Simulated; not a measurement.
The elements of this relaxed trial crystal are hidden behind letters.

```
lattice vectors (Å)
   4.6927   -1.8870    0.0000
   4.6927    1.8870    0.0000
  -2.4265    0.0000   12.6370
fractional positions
X 0.5835 0.7258 0.6825
X 0.7258 0.5835 0.1825
X 0.9520 0.1609 0.8668
X 0.1609 0.9520 0.3668
X 0.0767 0.8130 0.0617
X 0.8130 0.0767 0.5617
Z 0.0048 0.1469 0.7106
Z 0.1469 0.0048 0.2106
Q 0.5021 0.2137 0.9472
Q 0.7468 0.5715 0.4820
Q 0.2137 0.5021 0.4472
Q 0.5715 0.7468 0.9820
```

Method: DFT PBE, scalar-relativistic, plane waves, PAW. Cutoff 420 eV, Γ-centred 10×10×4 mesh (12-atom cell), Gaussian smearing of 0.01 eV, no spin polarisation.

```
Space group                                 : Cc (No. 9)
Conventional cell                           : a = 9.385 Å, b = 3.774 Å, c = 12.868 Å, β = 100.9°
Volume per atom                             : 18.65 Å³
Density                                     : 2.28 g/cm³
Energy over the elements                    : +0.104 eV/atom
Gap on the 10×10×4 mesh of the 12-atom cell : 0.25 eV
```

Energies are uncorrected and count from the elements' standard states at the same level.

Task: X is a p-block element of period 3, Z is a p-block element of period 2 and Q is a p-block element of period 3. Which elements are they?

Result: X = Al, Z = B, Q = P, so the formula is Al3BP2. Density times volume gives a mean mass of 2.28 × 18.65/1.6605 = 25.6 u per atom, and this set has 25.6 u. Al on its first site has 2 B at 2.08 Å and 1 P at 2.66 Å; around B lie 4 Al at 2.06–2.08 Å; P on its first site is surrounded by 1 P at 2.24 Å, 3 Al at 2.40–2.48 Å and 1 P at 2.91 Å; 3 more sites not described. Other sets within the hints have nearly the same mass, so mass alone doesn't settle it; this one was computed.

Kohn–Sham gaps at this level usually fall short of measured ones. This cell was reached by moving the atoms of another relaxed cell at random and relaxing again, last within the group found; it had no such test of its own. Another cell of Al3BP2 relaxed alike, in P1, lies 232 meV/atom lower, so this cell isn't the stable form at this level.

Wall times with 12 atoms in the input, where recorded: PBE single point, 13 s; PBE cell relaxation (4 runs), 78 s to 8.9 min each. They ran on one thread of Intel Xeon at 2.7 GHz. Launch command: `dft run input.yaml --threads 1 --pin off --max-ram 2560MiB --backend cpu --events-out ev --progress --plain --runs-dir out`. This isn't a like-for-like benchmark. The hosts were shared, and the program was a development build.
